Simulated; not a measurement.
Relaxed sheet of Y$_{2}$C (a trial structure of the M2X type), cell area A = 10.740 Å²:

```xyz
3
Lattice="3.5215 0.0000 0.0000 -1.7608 3.0497 0.0000 0.0000 0.0000 30.0000" Properties=species:S:1:pos:R:3 pbc="T T F"
Y     0.0000    2.0332   16.3545
Y     1.7608    1.0166   13.6455
C     0.0000    0.0000   15.0000
```

Computed with DFT PBE+D3(BJ), scalar-relativistic, plane waves, PAW. Settings: cutoff 420 eV, Γ-centred mesh 15×15×1 on the computed 3-atom cell, Gaussian smearing of 0.10 eV; no spin polarisation. The sheet is isolated along c (Coulomb cut-off).

Under strain along x with y held, atoms relaxed, stress positive in compression; ΔE is the free energy at this smearing, of which the stress is the derivative:

```
strain (%)  σxx (N/m)  σyy (N/m)  ΔE (meV/cell) thickness (Å)
        -2      1.832      0.380          11.97          2.727
        +2     -1.623     -0.356          11.21          2.689
```

(1) Which in-plane elastic constants follow from the stresses?

(2) Do the energies agree?

(3) The unstrained thickness between the outer atoms is 2.709 Å. How does it respond?

Answers

(1) Central differences over Δε = 0.04 give C11 = 86.4 N/m from the stress along the strain and C12 = 18.4 N/m from the stress across it. The sheet is hexagonal, so C22 = C11: Poisson's ratio is C12/C11 = 0.21, Young's modulus (C11² − C12²)/C11 = 82 N/m and the shear modulus (C11 − C12)/2 = 34.0 N/m.

(2) The second difference [ΔE(−ε) + ΔE(+ε)]/(A·ε²) = (11.97 + 11.21) meV/(10.740 Å² × 0.0004) × 16.02 N/m per eV/Å² = 86.4 N/m should equal C11 = 86.4 N/m; they differ by 0.1 %, so the two routes agree. The stress in compression and in tension differ in size because of the third-order constants.

(3) d ln t/dε = (2.689 − 2.727)/(2.709 × 0.04) = -0.35: the sheet thins as it is stretched, as its bonds turn towards the plane.

Wall-clock times with 3 atoms in the input, where recorded: PBE+D3(BJ) cell relaxation, 52 s; PBE+D3(BJ) relaxation (3 runs), 55 to 84 s each. They ran on one thread (processor not recorded). The times give a sense of scale, and aren't a controlled comparison. The program was a development build.
